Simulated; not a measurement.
Computed with DFT PBE, scalar-relativistic, plane waves, PAW. Cutoff 420 eV, Γ-centred meshes of about 0.25 Å⁻¹ or finer for metals and 0.3 Å⁻¹ for insulators (2π included), Gaussian smearing. No spin polarisation.

All energies are static (0 K, no zero-point motion).

Two relaxed structures of ZnGe₂N₄:

A.

```
Zn Ge N
1.0
    -2.29616    2.29616    4.51958
     2.29616   -2.29616    4.51958
     2.29616    2.29616   -4.51958
Zn Ge N
1 2 4
Direct
  0.00000 0.00000 0.00000
  0.25000 0.75000 0.50000
  0.50000 0.50000 0.00000
  0.33888 0.81527 0.92593
  0.88934 0.41295 0.07407
  0.18473 0.11066 0.52361
  0.58705 0.66112 0.47639
```

B.

```
Zn Ge N
1.0
     4.28309    0.00000    0.00000
     0.00000    4.28309    0.00000
     0.00000    0.00000    4.94155
Zn Ge N
1 2 4
Direct
  0.00000 0.00000 0.00000
  0.00000 0.50000 0.50000
  0.50000 0.00000 0.50000
  0.24633 0.24633 0.27753
  0.24633 0.75367 0.72247
  0.75367 0.75367 0.27753
  0.75367 0.24633 0.72247
```

Question: Which is lower in energy, and by how much?

Answer: They are level within the accuracy (3 meV/atom apart, with A the lower in these runs). A has space group I-4 (No. 82), 13.6 Å³/atom and no gap on its mesh; B has space group P-42m (No. 111), 13.0 Å³/atom and no gap. Counting N atoms around Ge and Zn (those within 1.25 times the shortest such distance or 1.15 times the sum of covalent radii, 1.27 where that leaves under three), A and B both have Zn 4, Ge 4. Even the lower one lies +0.49 eV/atom against the reference forms of the elements (uncorrected), so neither is stable at this level. Both come from trial cells of a structure search, whose lowest cell (P1, 11.7 Å³/atom) lies 201 meV/atom below the lower of the two.

For metals, differences of a few meV/atom aren't resolved. Cells relaxed within their symmetry can be saddle points. Some types were kept out of the candidates beforehand, so the set may lack a known form.

Cost: 3 of the runs behind this (PBE cell relaxation; inputs of 7 atoms) needed 68 s to 6.6 min of wall time each, on one thread of Intel Xeon 6975P-C (Granite Rapids). Launch command: `dft run input.yaml --threads 1 --pin off --max-ram 2560MiB --backend cpu --events-out ev --progress --plain --runs-dir out`. The hosts were shared, so the times are rough. The program was a development build.
